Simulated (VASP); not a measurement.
Write the native input for VASP 6.6.1 that does the following.

```yaml
Task: relaxation of the atoms
Functional: PBE
Potentials_or_basis: VASP PAW PBE potentials, release 64 (Li_sv, F)
Cutoff: 520 eV
k_mesh: 9 × 9 × 1
Occupations: gaussian, width 0.03 eV
Spin: no spin polarisation
Dipole_correction: yes
Further_INCAR_settings: ALGO = Normal; EDIFF = 1e-06; IBRION = 2; EDIFFG = -0.01; NSW = 90
```

The structure of LiF lies in POSCAR:

```
LiF
1.0
    2.8666675000      0.0000000000      0.0000000000
    0.0000000000      2.8666675000      0.0000000000
    0.0000000000      0.0000000000     28.0811200000
Li F
4 4
Direct
    0.0000000000      0.0000000000      0.3917222700
    0.5000000000      0.5000000000      0.4639074200
    0.0000000000      0.0000000000      0.5360925800
    0.5000000000      0.5000000000      0.6082777300
    0.5000000000      0.5000000000      0.3917222700
    0.0000000000      0.0000000000      0.4639074200
    0.5000000000      0.5000000000      0.5360925800
    0.0000000000      0.0000000000      0.6082777300
```

The cell was built by a generator and needn't be a form met in nature.

One way to write it, as run:

INCAR

```
SYSTEM = LiF
PREC = Accurate
ENCUT = 520
EDIFF = 1E-6
ISMEAR = 0
SIGMA = 0.03
LREAL = .False.
LASPH = .True.
NELM = 120
ALGO = Normal
ISIF = 2
LWAVE = .False.
LCHARG = .False.
LDIPOL = .True.
IDIPOL = 3
DIPOL = 0.5 0.5 0.500
GGA = PE
IBRION = 2
NSW = 90
EDIFFG = -0.01
KPAR = 2
```

KPOINTS

```
Automatic mesh
0
Gamma
  9 9 1
  0 0 0
```

Potentials or basis: VASP PAW PBE potentials, release 64 (Li_sv, F).

The run is started by

```sh
$ cat potpaw_PBE.64/Li_sv/POTCAR potpaw_PBE.64/F/POTCAR > POTCAR
$ mpirun -np 2 vasp_std > vasp.out
```

It gave:

The energy gained by relaxing is 2.6 meV/atom and the ionic steps are 8. The largest force after relaxing is 0.007 eV/Å and the band gap on the k mesh is 6.84 eV, indirect (least direct gap 6.94 eV).

Wall time 3.1 min on 2 MPI ranks on Intel(R) Xeon(R) Platinum 8488C (Sapphire Rapids), with other jobs on the host, peak memory 0.36 GiB a rank.
